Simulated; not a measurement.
**Co3Si4Ni: stable or not**

It was reached by relaxing an invented guess, and it needn't be the stable form of this composition.

All numbers below come from DFT PBE, scalar-relativistic, plane waves, PAW. Cutoff 420 eV, Γ-centred 14×6×8 mesh (8-atom cell), Gaussian smearing of 0.10 eV, collinear spin.

```xyz
8
Lattice="2.8265 0.0000 0.0000 0.0000 6.7398 0.0000 0.0000 0.0000 4.7699" Properties=species:S:1:pos:R:3 pbc="T T T"
Co    1.4132    1.6757    1.5988
Co    1.4132    5.0641    1.5988
Co    0.0000    3.3699    3.1708
Si    1.4132    1.7061    4.0144
Si    1.4132    5.0336    4.0144
Si    0.0000    0.0000    0.7569
Si    0.0000    3.3699    0.7675
Ni    0.0000    0.0000    3.1577
```

Energies over the elements count from the elements' standard structures at the same level, with no fitted energy shifts.

Problem. These tests were run: energy against the elements; phonons at Γ. What do they show?

Solution.

| test | result |
| --- | --- |
| energy against the elements | −0.44 eV/atom |
| phonons at Γ | lowest optical mode 168 cm⁻¹ |

It fails none of these tests. Whether a mixture of other phases lies lower isn't tested here. Phonons away from Γ weren't computed.

The magnetic state reached may not be the lowest. The run for the phonons used a 14×6×8 k mesh and Gaussian smearing of 0.20 eV. The cell carries site moments Co 0.4 (×2), 0.5 μB.

Wall-clock times, where recorded: PBE single point (8 atoms), 41 s; PBE cell relaxation (2 runs, 8 atoms), 3.1 to 8.2 min each; PBE phonon run, 43 min. They ran on 4 threads of Intel Xeon at 2.5 GHz (Skylake/Cascade Lake). This isn't a like-for-like benchmark. The hosts were shared, and the program was a development build.
